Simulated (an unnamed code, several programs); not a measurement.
BaCd2N2, CaAl2Si2 type, relaxed with r2SCAN in the unnamed code (plane waves, PAW): the symmetry is P-3m1 (No. 164, trigonal); conventional cell a = 3.885 Å, c = 6.847 Å, 17.90 Å³ an atom. Around Ba lie 6 N at 2.88 Å; around Cd lie 4 N at 2.35–2.54 Å; around N lie 4 Cd at 2.35–2.54 Å and 3 Ba at 2.88 Å. The cell was then scaled with its shape and fractional coordinates held, which makes it stiffer than a relaxed compression. (Calculated; spin-unpolarised; the phase may be known or hypothetical.)

```csv
V (Å³/atom),E (meV/atom)
16.822,20.82
17.896,0.00
18.433,4.50
18.969,16.90
```

(1) Pass a cubic E = c₀ + c₁u + c₂u² + c₃u³, with u = V − 18.030 Å³, through these points.

(2) Where is the minimum, and what bulk modulus follows?

(3) Predict the energy and the pressure at the withheld volume, 17.359 Å³.

Results:

(1) c₀ = 0.30, c₁ = +4.359, c₂ = 15.711, c₃ = -1.6228 (meV and Å³).

(2) dE/du = 0 at u = -0.136, so V₀ = 17.89 Å³. B = V₀ d²E/dV² = 17.89 × (2c₂ + 6c₃u) = 17.89 × 32.745 = 586 meV/Å³, and 1 meV/Å³ is 0.16022 GPa: 94 GPa. A third-order Birch-Murnaghan fit to all five points gives 17.89 Å³ and 93 GPa.

(3) With u = -0.671: E ≈ 4.94 meV and P = −dE/dV ≈ +3.03 GPa. The run gives 4.86 meV and, from its stress, +3.01 GPa.

Cost: 5 of the runs behind this (r2SCAN single point; inputs of 5 atoms) needed 5.7 to 6.7 s of wall time each (median 5.8 s), on 2 threads of Arm Neoverse V2. Launch command: `dft run input.yaml --threads 2 --pin off --max-ram 3686MiB --backend cpu --events-out ev --progress --plain --runs-dir out`. The hosts were shared, and the unnamed code was a development build.
